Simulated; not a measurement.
Level of theory: DFT PBE, scalar-relativistic, plane waves, PAW. Settings: cutoff 420 eV, Γ-centred meshes spaced at most about 0.3 Å⁻¹, and about 0.25 Å⁻¹ or finer for metals (2π included), Gaussian smearing. No spin polarisation.

Temperature and zero-point effects are left out.

Question: Order these relaxed structures of Be₂CdS₂ by energy, lowest first, with the energy over the lowest of them.
A.

```xyz
5
Lattice="1.5375 -11.2082 0.0000 1.5375 11.2082 0.0000 0.0000 0.0000 3.0737" Properties=species:S:1:pos:R:3 pbc="T T T"
Be    1.5375   -7.8181    0.0000
Be    1.5375    7.8181    0.0000
Cd    1.5375    0.0000    1.5368
S     1.5375   -3.3965    1.5368
S     1.5375    3.3965    1.5368
```

B.

```xyz
5
Lattice="-1.7236 1.7236 9.6576 1.7236 -1.7236 9.6576 1.7236 1.7236 -9.6576" Properties=species:S:1:pos:R:3 pbc="T T T"
Be    1.7236    0.0000    4.8288
Be    0.0000    1.7236    4.8288
Cd    0.0000    0.0000    0.0000
S     0.0000    0.0000   13.2550
S     0.0000    0.0000    6.0602
```

Answer: B (0 meV/atom), A (481 meV/atom). Forms: B I4/mmm; A Cmmm. Counting S atoms around Be and Cd (those within 1.25 times the shortest such distance or 1.15 times the sum of covalent radii, 1.27 where that leaves under three; the shortest distance is added where it exceeds 1.18 times the sum of covalent radii): B has Be 4, Cd 8 from 4.3 Å; A has Be 4, Cd 2 from 3.4 Å. Both come from invented guesses. The lowest form computed isn't among them: it has space group P-3m1 (No. 164), 21.2 Å³/atom and lies 53 meV/atom below the best shown.

Weakly bound directions are ill-defined at this level, which has no dispersion term (I4/mmm, Cmmm), and this can change margins and order among such cells. Cells relaxed within their symmetry can be saddle points. Some candidate types were left out of the draw beforehand, so a known form may be missing.
